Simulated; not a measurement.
MgTe2: a transition pressure from two total energies

Level of theory: DFT PBE, scalar-relativistic, plane waves, PAW. Each cell gets a short relaxation within its symmetry: 420 eV, a coarse mesh through Γ, smearing of 0.2 eV, at most 16 steps to 0.08 eV/Å and 0.8 GPa. No spin polarisation. Energies are free energies per atom, good to about 0.1 eV/atom between metallic cells, end volumes are rough, and groups of ends are read at 0.1 Å.

Two ends of a structure screen for MgTe2. The first is the lowest, with the structure into which a cell as deposited in COD relaxes. Coordination counts Te atoms around Mg (those within 1.25 times the shortest such distance or 1.15 times the sum of covalent radii; a plus sign parts nearer from farther groups).

| structure | space group | conventional cell | coordination | V (Å³/atom) | ΔE (eV/atom) |
| --- | --- | --- | --- | --- | --- |
| pyrite type | Pa-3 (No. 205) | a = 7.101 Å | Mg 6 | 29.8 | 0.00 |
| Ni2In type | P6_3/mmc (No. 194) | a = 5.206 Å, c = 6.875 Å | Mg 3+8 | 26.9 | 0.47 |

Q: At roughly what pressure does the Ni2In type overtake the pyrite type in enthalpy, if compression is neglected?

A: With H = E + PV and fixed volumes, the enthalpies cross at P = ΔE/ΔV = 0.47 eV / (29.8 − 26.9) Å³ = 0.1621 eV/Å³, and with 1 eV/Å³ = 160.2 GPa that is about 26 GPa. An error of 0.10 eV/atom in ΔE would move it by 5.5 GPa. Both forms shrink under load, the more open one usually more, so the true crossing tends to lie higher. By the same rule 1 other dense end of the screen crosses at a like or lower pressure, so this needn't be the first transition.

Spin–orbit coupling, which can matter for Te, is left out. The dense cell is held by its symmetry and can be a saddle point at zero pressure. Some types were kept out of the candidates beforehand, so the set may lack a known form.

Cost: of two of the runs behind this (PBE cell relaxation; inputs of 6 to 12 atoms), the shorter needed 24 s of wall time and the longer 48 s, on one thread of Arm Neoverse V1. Launch command: `dft run input.yaml --threads 1 --pin off --max-ram 2560MiB --backend cpu --events-out ev --progress --plain --runs-dir out`. The hosts were shared with other jobs. The program was a development build.
